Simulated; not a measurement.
# Mg started in the widest void in diamond Si, 65 atoms, charge +3

All numbers come from an electronic-structure code (PAW, plane waves, no spin–orbit coupling) at the single k point (¼, ¼, ¼) without its symmetry partners. The atoms were relaxed with PBEsol in a fixed cell; other functionals are single points on those atoms unless said otherwise. The valence top and gap of the host come from its small cell on a dense mesh, with the band extrema sought between the mesh points, lined up by the mean potential, PBEsol gap 0.46 eV, r²SCAN gap 0.76 eV. The charge correction uses an assumed dielectric constant of 11.7.

Relaxed structure:

```cif
data_structure
_symmetry_space_group_name_H-M 'P 1'
_symmetry_Int_Tables_number 1
_cell_length_a 10.8656
_cell_length_b 10.8656
_cell_length_c 10.8656
_cell_angle_alpha 90.000
_cell_angle_beta 90.000
_cell_angle_gamma 90.000
_cell_volume 1282.80
loop_
_atom_site_label
_atom_site_type_symbol
_atom_site_fract_x
_atom_site_fract_y
_atom_site_fract_z
_atom_site_occupancy
Si1 Si 0.99938 0.99936 0.99919 1
Si2 Si 0.99837 0.99826 0.49798 1
Si3 Si 0.99842 0.49807 0.99811 1
Si4 Si 0.99998 0.50097 0.50091 1
Si5 Si 0.49812 0.99839 0.99820 1
Si6 Si 0.50119 0.99976 0.50099 1
Si7 Si 0.50127 0.50127 0.99946 1
Si8 Si 0.50948 0.50937 0.50914 1
Si9 Si 0.12345 0.12379 0.12424 1
Si10 Si 0.11804 0.11794 0.63106 1
Si11 Si 0.11802 0.63065 0.11836 1
Si12 Si 0.12447 0.62507 0.62555 1
Si13 Si 0.63015 0.11847 0.11856 1
Si14 Si 0.62506 0.12457 0.62564 1
Si15 Si 0.62505 0.62534 0.12487 1
Si16 Si 0.63270 0.63281 0.63299 1
Si17 Si 0.24834 0.24816 0.99878 1
Si18 Si 0.24227 0.24195 0.50766 1
Si19 Si 0.25096 0.75121 0.99816 1
Si20 Si 0.24920 0.75072 0.50118 1
Si21 Si 0.75128 0.25084 0.99822 1
Si22 Si 0.75081 0.24903 0.50111 1
Si23 Si 0.75028 0.75018 0.99986 1
Si24 Si 0.75238 0.75222 0.49853 1
Si25 Si 0.37400 0.37444 0.12064 1
Si26 Si 0.37499 0.37500 0.62946 1
Si27 Si 0.37430 0.87441 0.12545 1
Si28 Si 0.37488 0.87499 0.62499 1
Si29 Si 0.87404 0.37468 0.12543 1
Si30 Si 0.87482 0.37498 0.62494 1
Si31 Si 0.87436 0.87472 0.12497 1
Si32 Si 0.87501 0.87510 0.62625 1
Si33 Si 0.24831 0.99901 0.24813 1
Si34 Si 0.25081 0.99818 0.75113 1
Si35 Si 0.24238 0.50759 0.24182 1
Si36 Si 0.24919 0.50122 0.75062 1
Si37 Si 0.75118 0.99862 0.25054 1
Si38 Si 0.75025 0.00008 0.74990 1
Si39 Si 0.75095 0.50149 0.24874 1
Si40 Si 0.75228 0.49880 0.75188 1
Si41 Si 0.37398 0.12056 0.37471 1
Si42 Si 0.37429 0.12497 0.87469 1
Si43 Si 0.37502 0.62909 0.37529 1
Si44 Si 0.37488 0.62468 0.87529 1
Si45 Si 0.87406 0.12502 0.37505 1
Si46 Si 0.87440 0.12452 0.87507 1
Si47 Si 0.87494 0.62457 0.37543 1
Si48 Si 0.87491 0.62571 0.87560 1
Si49 Si 0.99903 0.24825 0.24804 1
Si50 Si 0.99868 0.25059 0.75095 1
Si51 Si 0.99872 0.75122 0.25052 1
Si52 Si 0.00040 0.74989 0.74984 1
Si53 Si 0.50745 0.24255 0.24217 1
Si54 Si 0.50152 0.24882 0.75065 1
Si55 Si 0.50158 0.75089 0.24864 1
Si56 Si 0.49918 0.75210 0.75187 1
Si57 Si 0.12043 0.37409 0.37460 1
Si58 Si 0.12473 0.37459 0.87471 1
Si59 Si 0.12476 0.87435 0.37514 1
Si60 Si 0.12402 0.87463 0.87518 1
Si61 Si 0.62870 0.37537 0.37546 1
Si62 Si 0.62428 0.37511 0.87538 1
Si63 Si 0.62430 0.87513 0.37546 1
Si64 Si 0.62540 0.87533 0.87568 1
Mg1 Mg 0.37544 0.37600 0.37601 1
```

Chemical potentials μ are those of reference phases of the elements at zero temperature by the same functional (the usual solids, diamond for C, grey Sn, and the molecules H2, N2, O2, F2, Cl2, Br2 and S8).

```tsv
functional	E(defect) − E(host) − Σ nμ + q·E_VBM (eV)	monopole (eV)	alignment (eV)	formation energy at E_F = VBM (eV)	moment (μB)	wall time, shared host
PBEsol	0.62	1.45	-0.05	2.02	0.7	7.6 s on NVIDIA GB300 (relaxation)
r²SCAN	0.62	1.45	-0.03	2.04	1.0	8.4 s on NVIDIA GB300
```

Q: How does the monopole term follow by hand for this cubic cell?

A: q²·α·e²/(4πε₀)/(2εL) with the Madelung constant α = 2.837 and e²/4πε₀ = 14.40 eV·Å: 9 × 2.837 × 14.40 / (2 × 11.7 × 10.866) = 1.45 eV.

r²SCAN one-electron levels near the gap (the ten most localised at most), from the host's valence top, not corrected for the charge's images:

```tsv
level (eV)	spin	filling	atoms sharing it	element of the atom with most weight
-0.19	up	0.99	64.0	spread
-0.19	up	0.99	64.0	spread
-0.19	down	0.98	64.0	spread
-0.11	down	0.03	64.0	spread
```

The charge may sit partly in a band of the host, at the cell's one k point and not at the band edge; then the formation energy is too high and the charge correction doesn't apply as it stands.

One k point and a cell of this size can leave errors of several tenths of an eV in such numbers.
